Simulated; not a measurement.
Structures of CsTl: which is lowest?

Plane-wave DFT with scalar-relativistic PAW potentials, cutoff 420 eV, Γ-centred meshes chosen by cell and gap, Gaussian smearing with energies taken to zero width. Every cell was relaxed (cell and atoms) in a run of its own, within the symmetry of its start. Functional: PBE.

Relaxed structures (starts from databases or built by putting these elements on another compound's sites):
A. P6_3mc, 4 atoms in the computed cell, a = 4.284 Å, c = 13.627 Å; sites (symmetry × multiplicity) Cs 3m. × 2, Tl 3m. × 2; start: built
B. P6_3/mmc, 4 atoms in the computed cell, a = 4.331 Å, c = 12.581 Å; sites (symmetry × multiplicity) Cs -3m. × 2, Tl -6m2 × 2; start: built
C. P4/mmm, 2 atoms in the computed cell, a = 4.590 Å, c = 4.800 Å; sites (symmetry × multiplicity) Cs 4/mmm × 1, Tl 4/mmm × 1; start: built

Rank them by energy. Could pressure change the order?

| structure | group | E − E(lowest) (meV/atom) | V (Å³/atom) | gap on mesh (eV) |
| --- | --- | --- | --- | --- |
| C | P4/mmm | 0.0 | 50.57 | 0.00 |
| B | P6_3/mmc | 70 | 51.10 | 0.00 |
| A | P6_3mc | 146 | 54.15 | 0.00 |

C is lowest, 70 meV/atom under B. The lowest is also the densest of these, so pressure wouldn't bring one of the others in at first order. Other structures may lie lower than all of these, and vibrations aren't counted.

Spin-orbit coupling is left out, which matters for the bands of heavy elements. For Tl, Pb and Bi spin-orbit coupling shifts energies too.

Run times: 3 timed runs behind this (PBE cell relaxation; inputs of 2 to 4 atoms) took 76 s to 3.9 min of wall time each, on one thread of Arm Neoverse V1. Launch command: `dft run input.yaml --threads 1 --pin off --max-ram 2560MiB --backend cpu --events-out ev --progress --plain --runs-dir out`. The hosts were shared, so the times are rough. The program was a development build.
